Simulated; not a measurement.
The calculation used an electronic-structure code, DFT PBE, scalar-relativistic, plane waves, PAW. Settings: cutoff 420 eV, Γ-centred meshes spaced at most about 0.3 Å⁻¹, and about 0.25 Å⁻¹ or finer for metals (2π included), Gaussian smearing. No spin polarisation.

Temperature and zero-point effects are left out.

**Question.** Order these relaxed structures of ScAl₂P₃ by energy, lowest first, with the energy over the lowest of them.
A.

Space group P6/mmm (No. 191). a = 6.030 Å, b = 6.030 Å, c = 3.498 Å, α = 90.00°, β = 90.00°, γ = 120.00°
```csv
atom,site,symmetry,x,y,z
Sc,1a,6/mmm,0.0000,0.0000,0.0000
Al,2c,-6m2,0.3333,0.6667,0.0000
P,3g,mmm,0.5000,0.0000,0.5000
```

B.

Space group P-4m2 (No. 115). a = 3.609 Å, b = 3.609 Å, c = 7.786 Å, α = 90.00°, β = 90.00°, γ = 90.00°
```tsv
atom	site	symmetry	x	y	z
Sc	1a	-4m2	0.0000	0.0000	0.0000
Al	2g	2mm.	0.0000	0.5000	0.6479
P	2g	2mm.	0.0000	0.5000	0.3254
P	1b	-4m2	0.5000	0.5000	0.0000
```

C.

Space group P4/mmm (No. 123). a = 3.444 Å, b = 3.444 Å, c = 8.431 Å, α = 90.00°, β = 90.00°, γ = 90.00°
```
atom  site  symmetry       x       y       z
  Sc    1b     4/mmm  0.0000  0.0000  0.5000
  Al    2g       4mm  0.0000  0.0000  0.1581
   P    2h       4mm  0.5000  0.5000  0.3642
   P    1c     4/mmm  0.5000  0.5000  0.0000
```

D.

Space group P4mm (No. 99). a = 3.663 Å, b = 3.663 Å, c = 8.405 Å, α = 90.00°, β = 90.00°, γ = 90.00°
| atom | site | symmetry | x | y | z |
| --- | --- | --- | --- | --- | --- |
| Sc | 1a | 4mm | 0.0000 | 0.0000 | 0.8535 |
| Al | 1a | 4mm | 0.0000 | 0.0000 | 0.2751 |
| Al | 1b | 4mm | 0.5000 | 0.5000 | 0.6212 |
| P | 1a | 4mm | 0.0000 | 0.0000 | 0.5467 |
| P | 2c | 2mm. | 0.0000 | 0.5000 | 0.0830 |

**Answer.** B (0 meV/atom), C (127 meV/atom), D (242 meV/atom), A (559 meV/atom). Counting P atoms around Al and Sc (those within 1.25 times the shortest such distance or 1.15 times the sum of covalent radii, 1.27 where that leaves under three; a plus sign parts nearer from farther groups; the shortest distance is added where it exceeds 1.18 times the sum of covalent radii; a slash parts the counts of unlike sites): B has Sc 4+4, Al 5; C has Sc 8, Al 8 from 2.8 Å; D has Sc 5, Al 4/5; A has Sc 12 from 3.5 Å, Al 6. C holds P–P pairs (shortest 2.29 Å) (bonds between like non-metal atoms; other contacts aren't counted). All come from invented guesses.

Cells relaxed within their symmetry can be saddle points. Some types were kept out of the candidates beforehand, so the set may lack a known form.
